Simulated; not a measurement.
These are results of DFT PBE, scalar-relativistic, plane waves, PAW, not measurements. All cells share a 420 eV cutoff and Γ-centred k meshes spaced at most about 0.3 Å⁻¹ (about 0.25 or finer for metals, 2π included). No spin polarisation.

All energies are static (0 K, no zero-point motion).

Two forms of La₂SbAs₃ were relaxed alike.

A.

```
CELL_PARAMETERS angstrom
3.96985 0.00000 0.00000
0.00000 3.96985 0.00000
0.00000 0.00000 9.67948
ATOMIC_POSITIONS crystal
La 0.50000 0.50000 0.31947
La 0.50000 0.50000 0.68053
Sb 0.50000 0.50000 0.00000
As 0.00000 0.00000 0.82274
As 0.00000 0.00000 0.17726
As 0.00000 0.00000 0.50000
```

B.

```
CELL_PARAMETERS angstrom
5.98212 0.00000 0.00000
-2.99106 5.18067 0.00000
0.00000 0.00000 5.16864
ATOMIC_POSITIONS crystal
La 0.33333 0.66667 0.00000
La 0.66667 0.33333 0.00000
Sb 0.00000 0.00000 0.00000
As 0.50000 0.00000 0.50000
As 0.50000 0.50000 0.50000
As 0.00000 0.50000 0.50000
```

**Question.** Which would you expect to be lower, and how large is the difference?

**Answer.** A is lower, by 82 meV/atom. A has space group P4/mmm (No. 123), 25.4 Å³/atom and no gap on its mesh; B has space group P6/mmm (No. 191), 26.7 Å³/atom and no gap. The shortest distance is 3.09 Å (La–Sb) in A and 2.99 Å (As–As) in B. The denser one is the lower, and pressure would at first widen the difference. In A, La has 1 Sb at 3.09 Å, 8 As at 3.13–3.31 Å, 1 La at 3.49 Å and 4 La at 3.97 Å; around Sb lie 2 La at 3.09 Å, 8 As at 3.29 Å and 4 Sb at 3.97 Å; As on a site of symmetry 4mm is surrounded by 1 As at 3.12 Å, 4 La at 3.13 Å, 4 Sb at 3.29 Å, 1 As at 3.43 Å and 4 As at 3.97 Å; 1 more site not described. In B, La is surrounded by 6 As at 3.11 Å, 3 Sb at 3.45 Å and 3 La at 3.45 Å; Sb is surrounded by 6 La at 3.45 Å and 12 As at 3.95 Å; As is surrounded by 4 As at 2.99 Å, 4 La at 3.11 Å and 4 Sb at 3.95 Å. Both come from invented guesses. The lowest form computed isn't among them: it has space group P-6m2 (No. 187), 26.3 Å³/atom and lies 27 meV/atom below the best shown.

These runs have no spin–orbit coupling, which can matter for Sb. Cells relaxed within their symmetry can be saddle points. Some structure types and database cells were kept out of the candidates from the start, so a known form may be missing.
